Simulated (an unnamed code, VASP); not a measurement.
## Two plane-wave programs on TaS2

File INCAR:

```
PREC = Accurate
ENCUT = 520
EDIFF = 1E-7
ISMEAR = 0
SIGMA = 0.04
LREAL = False
LASPH = True
NELM = 100
ALGO = Fast
ISIF = 2
LWAVE = False
LCHARG = False
LDIPOL = True
IDIPOL = 3
DIPOL = 0.5 0.5 0.380
GGA = PS
NBANDS = 18
```

Contents of KPOINTS:

```
regular mesh
0
Gamma
  12 12 1
```

Contents of POSCAR:

```
TaS2
1.0
    3.2356011325      0.0000000000      0.0000000000
   -1.6178005663      2.8021127773      0.0000000000
    0.0000000000      0.0000000000     24.5200000000
S Ta
2 1
Direct
    0.6666666667      0.3333333333      0.3157666607
    0.6666666667      0.3333333333      0.4443318284
    0.3333333333      0.6666666667      0.3803559441
```

Input for the unnamed code:

```yaml
crystal:
  lattice:
    - [3.2356011325, 0.0, 0.0]
    - [-1.6178005663, 2.8021127773, 0.0]
    - [0.0, 0.0, 24.52]
  atoms:
    - { symbol: S, position: [0.6666666667, 0.3333333333, 0.3157666607] }
    - { symbol: Ta, position: [0.3333333333, 0.6666666667, 0.3803559441] }
    - { symbol: S, position: [0.6666666667, 0.3333333333, 0.4443318284] }
basis:
  ecutwfc: 420
kpoints:
  mp_grid: { grid: [12, 12, 1] }
hamiltonian:
  xc: pbesol
  pseudopotentials: { kind: paw, paw: { folder: soft_1 } }
scf:
  occupations: { method: gaussian, width: 0.04 }
  n_extra_bands: 7
  max_iter: 160
output:
  forces: true
  eigenvalues: true
  write_density: true
  write_potential: true
  elf: true
  volumetric_format: npy
efield:
  axis: 3
  dipole_correction: true
```

Alike in both runs: task single point; functional PBEsol; k mesh 12 × 12 × 1; occupations gaussian, width 0.04 eV; no spin polarisation.

|  | VASP | unnamed code |
| --- | --- | --- |
| version | VASP 6.6.1 | unnamed code |
| potentials or method | VASP PAW PBE potentials, release 64 (S, Ta_pv) | scalar-relativistic, plane waves, PAW |
| plane-wave cutoff (eV) | 520 | 420 |
| valence electrons in the cell | 23 | 25 |

VASP gave:

- gap on the k mesh at the Fermi level (eV): none
- rms of the force components (eV/Å): 0.082

Task: Which values does the unnamed code return?

Result: gap on the k mesh at the Fermi level (eV): none; rms of the force components (eV/Å): 0.079.

A gap of «none» marks a metal or a gap that the smearing closes. The two sets of potentials don't hold the same shells in valence. The unnamed code warned: «pseudo_functional_mismatch».

Caveats: the PAW data sets were made with another functional, which shifts forces and pressure a little (VASP). Spin-orbit coupling is left out, which matters for the levels of Ta.

Cost of the runs:

|  | unnamed code | VASP |
| --- | --- | --- |
| wall time | 2.8 s | not given |
| run on | 2 threads | 1 core |
| processor | AMD EPYC 9R45 (Zen 5) | Intel Xeon Platinum 8175M (Skylake/Cascade Lake) |
| launch command | `dft run input.yaml --threads 2 --pin off --max-ram 5120MiB --backend cpu --events-out ev --progress --plain --runs-dir out` | `mpirun -np 1 vasp_std > vasp.out` |

Each run was timed once on a host shared with other jobs, which can slow it. A time includes anything else that the run computed. The unnamed code was a development build. These times show the scale of the cost.
